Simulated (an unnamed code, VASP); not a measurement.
**Two plane-wave programs on RbCl**

POSCAR

```
RbCl
1.0
    3.9324528238      0.0000000000      0.0000000000
    0.0000000000      3.9324528238      0.0000000000
    0.0000000000      0.0000000000      3.9324528238
Rb Cl
1 1
Direct
    0.0000000000      0.0000000000      0.0000000000
    0.5000000000      0.5000000000      0.5000000000
```

INCAR.step1

```
SYSTEM = RbCl
PREC = Accurate ; ENCUT = 520
ISMEAR = 0 ; SIGMA = 0.01
LREAL = .FALSE. ; LASPH = .TRUE.
NELM = 100 ; NBANDS = 15
GGA = PE ; ALGO = Normal
EDIFF = 1E-4 ; LWAVE = .TRUE.
LCHARG = .FALSE.
```

INCAR.step2

```
SYSTEM = RbCl
PREC = Accurate ; ENCUT = 520
EDIFF = 1E-6 ; ISMEAR = 0
SIGMA = 0.01 ; LREAL = .FALSE.
LASPH = .TRUE. ; NELM = 100
ALGO = Normal ; ISIF = 2
LWAVE = .FALSE. ; LCHARG = .FALSE.
METAGGA = R2SCAN ; LMIXTAU = .TRUE.
NBANDS = 15 ; ISTART = 1
```

KPOINTS

```
regular mesh
0
G
  6 6 6
  0 0 0
```

Input for the unnamed code:

```yaml
crystal:
  lattice:
    - [3.9324528238, 0.0, 0.0]
    - [0.0, 3.9324528238, 0.0]
    - [0.0, 0.0, 3.9324528238]
  atoms:
    - { symbol: Rb, position: [0.0, 0.0, 0.0] }
    - { symbol: Cl, position: [0.5, 0.5, 0.5] }
kpoints:
  mp_grid: { grid: [6, 6, 6] }
  band_path:
    path: [[0.0, 0.0, 0.0], [0.0, 0.5, 0.0], [0.5, 0.5, 0.0], [0.5, 0.5, 0.5]]
    npoints: 1
hamiltonian:
  xc: r2scan
scf:
  occupations: { method: fixed }
  n_extra_bands: 4
output:
  forces: true
  stress: true
  eigenvalues: true
```

Alike in both runs: task single point; functional r2SCAN; k mesh 6 × 6 × 6; no spin polarisation.

```csv
,VASP,unnamed code
version,VASP 6.6.1,unnamed code
potentials or method,"VASP PAW PBE potentials, release 64 (Rb_sv, Cl)","plane waves, PAW"
plane-wave cutoff (eV),520,500
occupations,"gaussian, width 0.01 eV",fixed
valence electrons in the cell,16,16
```

```tsv
	VASP	unnamed code	unnamed code less VASP
gap on the k mesh at the Fermi level (eV)	5.76	5.76	-0.004
pressure (GPa)	0.0	0.0	0.00
```

Caveats: the PAW data sets were made with another functional, which shifts forces and pressure a little (VASP). r2SCAN opens gaps a little over a GGA but as a rule still falls short of measured ones. A k mesh can miss the band edges.
